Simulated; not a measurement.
# Lattice vibrations of NbRu at Γ

Theory: DFT PBE, scalar-relativistic, plane waves, PAW. Plane waves to 420 eV; Γ-centred k mesh 18×18×16; Fermi-Dirac smearing of 0.15 eV. No spin polarisation. Phonons by linear response, acoustic sum rule imposed.

The cell, relaxed at this level:
```yaml
crystal:
  lattice:
    - [3.06337, 0.00000, 0.00000]
    - [0.00000, 3.06337, 0.00000]
    - [0.00000, 0.00000, 3.41214]
  atoms:
    - { symbol: Nb, position: [0.00000, 0.00000, 0.00000] }
    - { symbol: Ru, position: [0.50000, 0.50000, 0.50000] }
```

The cell was relaxed from a distorted copy of a database structure. In a metal, frequencies depend on the k mesh and the smearing, soft modes most.

(1) Is this structure stable against zone-centre distortions?

(2) List the optical modes at Γ (i marks imaginary ones).

Answers

(1) Yes, at Γ: no optical mode is imaginary. Strains and other wave vectors aren't tested by this run.

(2)
| frequency (THz) | degeneracy |
| --- | --- |
| 4.10 | 1 |
| 4.39 | 2 |

The PBE phonon run behind this needed 3.7 min of wall time on one thread of Intel Xeon Platinum 8488C (Sapphire Rapids), with a peak memory of 1.7 GiB. The host was shared, so the time is rough. The program was a development build.
